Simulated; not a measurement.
Molecular dynamics on a 2×2×2 supercell (32 atoms) of LaScN2 (ordering on rocksalt), relaxed with r2SCAN. Forces come from PBEsol in a plane-wave code: a Nosé-Hoover thermostat at fixed volume, 200 K, steps of 1.5 fs. Computed, non-magnetic; the trajectory is short and the cell small, so nothing here is a converged average. The structure comes from a prototype and may be hypothetical.

```yaml
crystal:
  lattice:
    - [7.0560381407, 0.0, 0.0]
    - [0.0, 7.0560381407, 0.0]
    - [0.0, 0.0, 9.9062354871]
  atoms:
    - { symbol: Sc, position: [0.0, 0.0, 0.0] }
    - { symbol: "N", position: [0.0, 0.0, 0.25] }
    - { symbol: La, position: [0.25, 0.25, 0.25] }
    - { symbol: "N", position: [0.25, 0.25, 0.0] }
    - { symbol: Sc, position: [0.0, 0.0, 0.5] }
    - { symbol: "N", position: [0.0, 0.0, 0.75] }
    - { symbol: La, position: [0.25, 0.25, 0.75] }
    - { symbol: "N", position: [0.25, 0.25, 0.5] }
    - { symbol: Sc, position: [0.0, 0.5, 0.0] }
    - { symbol: "N", position: [0.0, 0.5, 0.25] }
    - { symbol: La, position: [0.25, 0.75, 0.25] }
    - { symbol: "N", position: [0.25, 0.75, 0.0] }
    - { symbol: Sc, position: [0.0, 0.5, 0.5] }
    - { symbol: "N", position: [0.0, 0.5, 0.75] }
    - { symbol: La, position: [0.25, 0.75, 0.75] }
    - { symbol: "N", position: [0.25, 0.75, 0.5] }
    - { symbol: Sc, position: [0.5, 0.0, 0.0] }
    - { symbol: "N", position: [0.5, 0.0, 0.25] }
    - { symbol: La, position: [0.75, 0.25, 0.25] }
    - { symbol: "N", position: [0.75, 0.25, 0.0] }
    - { symbol: Sc, position: [0.5, 0.0, 0.5] }
    - { symbol: "N", position: [0.5, 0.0, 0.75] }
    - { symbol: La, position: [0.75, 0.25, 0.75] }
    - { symbol: "N", position: [0.75, 0.25, 0.5] }
    - { symbol: Sc, position: [0.5, 0.5, 0.0] }
    - { symbol: "N", position: [0.5, 0.5, 0.25] }
    - { symbol: La, position: [0.75, 0.75, 0.25] }
    - { symbol: "N", position: [0.75, 0.75, 0.0] }
    - { symbol: Sc, position: [0.5, 0.5, 0.5] }
    - { symbol: "N", position: [0.5, 0.5, 0.75] }
    - { symbol: La, position: [0.75, 0.75, 0.75] }
    - { symbol: "N", position: [0.75, 0.75, 0.5] }
kpoints:
  mp_grid: { grid: [2, 2, 2] }
hamiltonian:
  xc: pbesol
scf:
  occupations: { method: fermi_dirac, width: 0.02 }
md:
  ensemble: nvt_nose_hoover
  temperature: 200
  timestep: 1.5
  n_steps: 40
  initial_velocities: maxwell_boltzmann
  seed: 9692
```

Run as `dft run input.yaml --threads 4 --pin off --max-ram 3686MiB --backend cpu --events-out ev --progress --plain --runs-dir out`.

Question: What wall time did it need on 4 threads of Arm Neoverse V1, with other jobs on the host, and how much host memory at the peak?

Answer: About 6.3 min, with a peak of 2.5 GiB.

```
step  t (fs)  T (K)  free energy F from step 0 (meV/atom)  kinetic energy (meV/atom)  largest force (eV/Å)
   0       0    200                                   0.0                       25.0                  0.00
   1     1.5    199                                   0.1                       25.0                  0.10
   2       3    198                                   0.3                       24.7                  0.19
   3     4.5    195                                   0.7                       24.4                  0.28
   4       6    191                                   1.2                       23.9                  0.37
   5     7.5    186                                   1.7                       23.3                  0.46
   6       9    181                                   2.4                       22.7                  0.54
   7    10.5    176                                   3.0                       22.1                  0.61
   8      12    172                                   3.5                       21.6                  0.67
   9    13.5    169                                   3.9                       21.2                  0.72
  10      15    167                                   4.1                       21.0                  0.77
  11    16.5    168                                   4.1                       21.0                  0.85
  12      18    170                                   3.8                       21.3                  0.92
  13    19.5    175                                   3.2                       21.9                  0.99
  14      21    183                                   2.2                       22.9                  1.05
  15    22.5    194                                   0.9                       24.3                  1.11
  16      24    208                                  -0.9                       26.0                  1.17
  17    25.5    225                                  -3.0                       28.2                  1.23
  18      27    245                                  -5.5                       30.7                  1.28
  19    28.5    268                                  -8.3                       33.5                  1.33
  20      30    293                                 -11.5                       36.7                  1.37
  21    31.5    321                                 -15.0                       40.2                  1.40
  22      33    351                                 -18.8                       44.0                  1.43
  23    34.5    383                                 -22.8                       48.0                  1.44
  24      36    416                                 -27.0                       52.1                  1.45
  25    37.5    449                                 -31.2                       56.2                  1.44
  26      39    481                                 -35.3                       60.2                  1.42
  27    40.5    511                                 -39.2                       64.0                  1.39
  28      42    537                                 -42.8                       67.3                  1.34
  29    43.5    559                                 -45.8                       70.0                  1.28
  30      45    574                                 -48.1                       71.9                  1.23
  31    46.5    582                                 -49.5                       72.9                  1.58
  32      48    582                                 -50.0                       72.9                  1.94
  33    49.5    573                                 -49.4                       71.8                  2.26
  34      51    556                                 -47.9                       69.6                  2.53
  35    52.5    532                                 -45.5                       66.6                  2.74
  36      54    502                                 -42.4                       62.9                  2.83
  37    55.5    469                                 -38.9                       58.7                  2.79
  38      57    433                                 -35.1                       54.3                  2.63
  39    58.5    399                                 -31.3                       50.0                  2.36
  40      60    368                                 -28.1                       46.1                  2.56
```

The temperature starts at 200 K, is lowest at step 10 (167 K, 15 fs) and ends at 368 K. The free energy ends below that of the starting lattice, which is therefore no minimum: the cell is distorting and heats up. By the last step the atoms have moved 0.31 Å in the root mean square, the drift of the whole cell taken out, 0.64 Å at most.

Positions (Å) and forces (eV/Å) at step 40:
```
Sc   0.015  -0.084   0.235    -0.310   0.383  -1.122
N   -0.035  -0.002   2.210     0.139  -0.010   1.052
La   1.799   1.761   2.544     0.248  -0.001  -0.659
N    1.929   1.913   0.007     0.403   0.184  -0.323
Sc   0.028   0.162   4.966     0.576   0.126  -1.397
N   -0.133   0.042   6.831     0.141  -0.196   2.160
La   1.703   1.751   7.382     0.173   0.119   0.366
N    1.307   2.030   4.913     1.120  -1.173  -0.108
Sc   0.014   3.372   0.140     1.045   0.456  -2.115
N    0.019   3.553   2.002    -0.031   0.056   2.559
La   1.778   5.263   2.507     0.171  -0.020  -0.540
N    1.759   5.615  -0.027     0.723   0.098  -0.077
Sc   0.134   3.546   5.097    -1.519   0.682  -1.310
N    0.082   3.634   7.015    -0.239   0.067   1.419
La   1.763   5.348   7.441    -0.368  -0.138  -0.276
N    1.592   5.746   4.873    -0.203  -0.404   0.084
Sc   3.487   0.012   0.009    -0.384  -0.774   0.535
N    3.545  -0.027   2.347    -0.265   0.215  -0.392
La   5.289   1.703   2.431     0.025   0.511  -0.063
N    5.762   1.899  -0.091    -1.372  -0.695  -0.028
Sc   3.427  -0.269   4.969    -0.932   1.951   0.202
N    3.497   0.060   7.400     0.218  -0.017  -0.207
La   5.313   1.762   7.370    -0.289  -0.036   0.390
N    5.104   2.121   4.815     1.202  -0.820   0.287
Sc   3.428   3.502   0.093    -0.291  -0.125  -1.711
N    3.484   3.556   1.950     0.348  -0.058   1.996
La   5.319   5.213   2.502    -0.388   0.099  -0.475
N    5.354   5.644  -0.018    -0.418  -0.069   0.057
Sc   3.732   3.516   5.144    -1.384   0.350  -1.803
N    3.547   3.554   7.048    -0.341  -0.193   2.279
La   5.301   5.300   7.502    -0.013   0.150  -0.517
N    4.635   5.356   4.920     2.217  -0.716  -0.262
```
